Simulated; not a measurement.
**Structures of K2PdBr6: which is lowest?**

Plane-wave DFT with scalar-relativistic PAW potentials, cutoff 420 eV, Γ-centred meshes chosen by cell and gap, Gaussian smearing with energies taken to zero width. Every cell was relaxed (cell and atoms) in a run of its own, within the symmetry of its start. Functional: PBE.

Relaxed structures (starts from databases or built by putting these elements on another compound's sites):
A. P-62m, 9 atoms in the computed cell, a = 9.368 Å, c = 3.791 Å; sites (symmetry × multiplicity) K -6.. × 2, Pd -62m × 1, Br m2m × 3 + m2m × 3; start: built
B. P-3m1, 9 atoms in the computed cell, a = 7.321 Å, c = 7.297 Å; sites (symmetry × multiplicity) K 3m. × 2, Pd -3m. × 1, Br .m. × 6; start: built

Rank them by energy. Could pressure change the order?

```csv
structure,group,E − E(lowest) (meV/atom),V (Å³/atom),gap on mesh (eV)
B,P-3m1,0.0,37.63,0.81
A,P-62m,215,32.01,0.27
```

B is lowest, 215 meV/atom under A. A is denser by 5.62 Å³/atom, so pressure favours it: ΔE/ΔV, with ΔE in eV and 1 eV/Å³ = 160.2 GPa, gives about 6 GPa for equal enthalpy if both cells were rigid, a rough figure since the two compress differently. Without a dispersion term the weakly bound lowest cell is too large, so ΔV and this pressure are artefacts in part: a slight pressure closes the gap between layers first. Other structures may lie lower than all of these, and vibrations aren't counted.

Of two timed runs behind this (PBE cell relaxation; inputs of 9 atoms), the shorter took 61 s of wall time and the longer 5.5 min, on one thread of Arm Neoverse V1. Launch command: `dft run input.yaml --threads 1 --pin off --max-ram 2560MiB --backend cpu --events-out ev --progress --plain --runs-dir out`. The hosts were shared with other jobs. The program was a development build.
